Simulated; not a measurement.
Al3H: from a trial structure to a relaxed crystal

Level of theory: DFT PBE, scalar-relativistic, plane waves, PAW. Cutoff 420 eV, Γ-centred k mesh, Gaussian smearing, no spin polarisation in the final step.

Al3H was placed on the sites of a reported ReO3 cell (P6_322, No. 182), with H in place of Re, Al in place of O, at a guessed volume.

```
Al H
1.0
     5.40157    0.00000    0.00000
    -2.70079    4.67790    0.00000
     0.00000    0.00000    4.99155
Al H
6 2
Direct
  0.33330 0.00000 0.00000
  0.33330 0.33330 0.50000
  0.00000 0.33330 0.00000
  0.66670 0.00000 0.50000
  0.66670 0.66670 0.00000
  0.00000 0.66670 0.50000
  0.33333 0.66667 0.25000
  0.66667 0.33333 0.75000
```

Cell and atoms relax at zero pressure; the relaxation can't lower the symmetry of the start. After a coarse first stage the cell is made exact in the group found at 0.06 Å.

Energies over the elements count from the elements' standard structures at the same level (H₂ as a molecule), with no empirical corrections.

(1) What does it relax into?

(2) What are its volume, energy, density and gap?

Results:

(1) It keeps P6_322 (No. 182). Conventional cell: a = 5.029 Å, c = 4.779 Å. Al has 2 H at 2.07 Å; H has 6 Al at 2.07 Å.

```
Al H
1.0
     5.02852    0.00000    0.00000
    -2.51426    4.35483    0.00000
     0.00000    0.00000    4.77858
Al H
6 2
Direct
  0.32587 0.00000 0.00000
  0.32587 0.32587 0.50000
  0.00000 0.32587 0.00000
  0.67413 0.00000 0.50000
  0.67413 0.67413 0.00000
  0.00000 0.67413 0.50000
  0.33333 0.66667 0.25000
  0.66667 0.33333 0.75000
```

(2) The volume per atom is 13.08 Å³ and the density is 2.60 g/cm³. The energy over the elements is 0.22 eV/atom. The gap on the 12×12×8 mesh is 0 eV (a metal).

The final run used a 12×12×8 mesh on its 8-atom cell and 0.10 eV smearing. The k mesh leaves about 4 meV/atom of noise in metals. A structure relaxed within its symmetry needn't be a true minimum. The steps took of the order of 90 core-seconds in all.

Cost: 3 runs of about 1.5 core-minutes in all, on AMD EPYC 7B13 (Zen 3) (shared hosts).